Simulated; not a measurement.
# KYbS2: a single-point run

Wanted: a converged single-point run for KYbS2, and a check of what comes out. The structure is shown as the input types it.

Program: an electronic-structure code. Level of theory: DFT PBEsol+U, scalar-relativistic, plane waves, PAW; settings changed (as first typed). These are calculated values, not measurements.

1 further run of the same task is left out (set aside as unsound or not needed).

### 1 The starting structure

Symmetry: R-3m, No. 166, trigonal system. The conventional cell has a = 3.984 Å, b = 3.984 Å, c = 21.507 Å, α = 90.00°, β = 90.00°, γ = 120.00°. Around K (site symmetry -3m) lie 6 S at 3.15 Å. Yb (site symmetry -3m) has 6 S at 2.71 Å as nearest neighbours. S (site symmetry 3m) has 3 Yb at 2.71 Å and 3 K at 3.15 Å as nearest neighbours.

Coordinates:

```cif
data_structure
_symmetry_space_group_name_H-M 'P 1'
_symmetry_Int_Tables_number 1
_cell_length_a 7.9685
_cell_length_b 7.9685
_cell_length_c 8.5183
_cell_angle_alpha 62.113
_cell_angle_beta 62.113
_cell_angle_gamma 60.000
_cell_volume 394.22
loop_
_atom_site_label
_atom_site_type_symbol
_atom_site_fract_x
_atom_site_fract_y
_atom_site_fract_z
_atom_site_occupancy
K1 K 0.50000 0.50000 0.50000 1
K2 K 0.50000 0.00000 0.50000 1
K3 K 0.00000 0.50000 0.50000 1
K4 K 0.00000 0.00000 0.50000 1
Yb1 Yb 0.00000 0.00000 0.00000 1
Yb2 Yb 0.00000 0.50000 0.00000 1
Yb3 Yb 0.50000 0.00000 0.00000 1
Yb4 Yb 0.50000 0.50000 0.00000 1
S1 S 0.26690 0.26690 0.19930 1
S2 S 0.26690 0.76690 0.19930 1
S3 S 0.76690 0.26690 0.19930 1
S4 S 0.76690 0.76690 0.19930 1
S5 S 0.73310 0.73310 0.80070 1
S6 S 0.73310 0.23310 0.80070 1
S7 S 0.23310 0.73310 0.80070 1
S8 S 0.23310 0.23310 0.80070 1
```

### 2 The run

The input, input.yaml:

```yaml
crystal:
  lattice:
    - [3.9842300421, 6.9008888619, 1.6e-09]
    - [7.9684600841, 0.0, 0.0]
    - [3.9842300421, 2.300296289, -7.1690398111]
  atoms:
    - { symbol: K, position: [0.5, 0.5, 0.5] }
    - { symbol: K, position: [0.5, 0.0, 0.5] }
    - { symbol: K, position: [0.0, 0.5, 0.5] }
    - { symbol: K, position: [0.0, 0.0, 0.5] }
    - { symbol: Yb, position: [0.0, 0.0, 0.0], spin: 0.73 }
    - { symbol: Yb, position: [0.0, 0.5, 0.0], spin: 0.73 }
    - { symbol: Yb, position: [0.5, 0.0, 0.0], spin: 0.73 }
    - { symbol: Yb, position: [0.5, 0.5, 0.0], spin: 0.73 }
    - { symbol: S, position: [0.2669008475, 0.2669008475, 0.1992974574] }
    - { symbol: S, position: [0.2669008475, 0.7669008475, 0.1992974574] }
    - { symbol: S, position: [0.7669008475, 0.2669008475, 0.1992974574] }
    - { symbol: S, position: [0.7669008475, 0.7669008475, 0.1992974574] }
    - { symbol: S, position: [0.7330991525, 0.7330991525, 0.8007025426] }
    - { symbol: S, position: [0.7330991525, 0.2330991525, 0.8007025426] }
    - { symbol: S, position: [0.2330991525, 0.7330991525, 0.8007025426] }
    - { symbol: S, position: [0.2330991525, 0.2330991525, 0.8007025426] }
basis:
  ecutwfc: 420
  xc_grid: 2
kpoints:
  mp_grid: { grid: [3, 3, 3], shift: [0.0, 0.0, 0.0] }
hamiltonian:
  xc: pbesol
  hubbard: { sites: [{ species: Yb, l: f, u_eff: 3.0 }] }
scf:
  occupations: { method: methfessel_paxton, width: 2.0 }
  lower_state_search: "off"
  max_iter: 100
output:
  forces: true
  eigenvalues: true
  stress: true
magnetization:
  spin_polarized: true
```

On the command line:

```bash
$ dft run input.yaml --threads 8 --pin off --max-ram 14336MiB --backend cpu --events-out ev --progress --plain --runs-dir out
```

**Question.** How will this run end, and is anything wrong with its input?

The run converged and reported no error, with warnings (filled band counts differ across k points, stability check not made). That alone doesn't make the input a sound one.

Look at the input: scf.occupations.method is methfessel_paxton; scf.occupations.width is 2.0. Occupations are smeared over electronvolts, wider than many features of the bands.

The test: set scf.occupations.method to gaussian and scf.occupations.width to 0.05.

One of the runs behind this, the PBEsol+U single point (16 atoms in its input), took 12 s on 8 threads of Arm Neoverse V1, with a peak memory of 1.9 GiB. The host was shared, so the time is rough. The program was a development build.
